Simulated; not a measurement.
The system is AgAu.

```
Ag Au
1.0
     2.91800    0.00000    0.00000
     0.00000    2.91800    0.00000
     0.00000    0.00000    4.18952
Ag Au
1 1
Direct
  0.00000 0.00000 0.00000
  0.50000 0.50000 0.50000
```

The cell was built by a generator and needn't be a form met in nature.

| Item | Value |
| --- | --- |
| Program | unnamed code |
| Task | relaxation of cell and atoms |
| Functional | PBEsol0 |
| Potentials or basis | built-in PAW |
| Cutoff | 420 eV (not typed: the program's choice for these potentials) |
| k mesh | 5 × 5 × 3 |
| Occupations | fermi-dirac, width 0.05 eV |
| Spin | no spin polarisation |

At the start: volume 17.84 Å³/atom.

How do energy, volume and symmetry change on relaxing?

It ends after 5 steps and the volume is 16.85 Å³/atom (-5.5 %); space group P4/mmm (No. 123, to 0.05 Å).

The path:
```tsv
step	energy change (eV)	largest force (eV/Å)	volume (Å³)
1	0.0000	0.0000	35.67
2	-0.0439	0.0000	34.08
3	-0.0462	0.0000	33.64
4	-0.0462	0.0000	33.70
5	-0.0445	0.0000	33.70
```

Final structure:
```cif
data_structure
_symmetry_space_group_name_H-M 'P 1'
_symmetry_Int_Tables_number 1
_cell_length_a 2.8597
_cell_length_b 2.8597
_cell_length_c 4.1203
_cell_angle_alpha 90.000
_cell_angle_beta 90.000
_cell_angle_gamma 90.000
_cell_volume 33.70
loop_
_atom_site_label
_atom_site_type_symbol
_atom_site_fract_x
_atom_site_fract_y
_atom_site_fract_z
_atom_site_occupancy
Ag1 Ag 0.00000 0.00000 0.00000 1
Au1 Au 0.50000 0.50000 0.50000 1
```

Caveat: the k mesh is coarse (spacing up to 0.50 Å⁻¹), so the values aren't converged, least of all with exact exchange; the plane-wave basis is chosen anew once the cell has moved, so the energies of steps on either side of that aren't comparable; the PAW data sets come from PBE, with cores solved anew for the run's functional, which leaves a small shift of forces and pressure.

Time and hardware: the PBEsol0 cell relaxation behind this (2 atoms in its input) needed 2 min (wall time) on one NVIDIA H100 GPU, with 2 threads of AMD EPYC 7R13 (Zen 3). The host was shared with other jobs. The program was a development build.
